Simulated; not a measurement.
**LiAlH₄, before and after**

Recipe of this trial structure of LiAlH₄: ordered mixture on the cation sites of fluorite (R-3m, No. 166) (occupants of the shared sites, in ratio, Li: 1, Al: 1). The dimensions are guesses.

start.cif

```cif
data_structure
_symmetry_space_group_name_H-M 'R-3m:H'
_symmetry_Int_Tables_number 166
_cell_length_a 3.6644
_cell_length_b 3.6644
_cell_length_c 17.9520
_cell_angle_alpha 90.000
_cell_angle_beta 90.000
_cell_angle_gamma 120.000
_cell_volume 208.77
loop_
_atom_site_label
_atom_site_type_symbol
_atom_site_symmetry_multiplicity
_atom_site_Wyckoff_symbol
_atom_site_fract_x
_atom_site_fract_y
_atom_site_fract_z
_atom_site_occupancy
Li1 Li 3 a 0.00000 0.00000 0.00000 1
Al1 Al 3 b 0.33333 0.66667 0.16667 1
H1 H 6 c 0.33333 0.66667 0.29167 1
H2 H 6 c 0.00000 0.00000 0.12500 1
```

Theory: DFT PBE, scalar-relativistic, plane waves, PAW. Cutoff 420 eV, Gaussian smearing, Γ-centred meshes. Cell and atoms relax first on a coarse mesh and then on a finer one. In between, the cell is made exact in the group found at 0.06 Å. In metals the finer mesh still leaves noise of several meV/atom or more. The steps can't lower the symmetry of their start. No spin polarisation.

end.cif

```cif
data_structure
_symmetry_space_group_name_H-M 'R-3m:H'
_symmetry_Int_Tables_number 166
_cell_length_a 3.2938
_cell_length_b 3.2938
_cell_length_c 15.0708
_cell_angle_alpha 90.000
_cell_angle_beta 90.000
_cell_angle_gamma 120.000
_cell_volume 141.60
loop_
_atom_site_label
_atom_site_type_symbol
_atom_site_symmetry_multiplicity
_atom_site_Wyckoff_symbol
_atom_site_fract_x
_atom_site_fract_y
_atom_site_fract_z
_atom_site_occupancy
Li1 Li 3 a 0.00000 0.00000 0.00000 1
Al1 Al 3 b 0.66667 0.33333 0.83333 1
H1 H 6 c 0.66667 0.33333 0.94534 1
H2 H 6 c 0.33333 0.66667 0.81813 1
```

The symmetry stays R-3m (No. 166). The volume per atom shrinks by 32.2 %, from 11.6 to 7.9 Å³. The shortest distance goes from 2.24 Å (Al–H and Li–H) to 1.69 Å (Al–H). The energy falls by about 0.37 eV/atom (the start's value is from the coarse mesh).

For LiAlH₄, the volume per atom is 7.87 Å³, the density is 1.34 g/cm³ and the energy over the elements is 0.00 eV/atom. The gap on the 12×12×12 mesh of the 6-atom cell is 0 eV (a metal).

The zero of energy is the elements' standard structures at the same level (H₂ as a molecule); no fitted shifts are applied. The formation energy is too near zero to say whether this cell lies below the elements.

The last run used Gaussian smearing of 0.10 eV. The k mesh leaves some 4 meV/atom of noise in the energy of each metallic cell. With hydrogen, zero-point motion can shift formation energies by some tens of meV/atom. Symmetry constrained the relaxation, so the result can be a saddle point. In all, the 3 runs took 100 s on 1 thread of Arm Neoverse N1, with other jobs on the host.
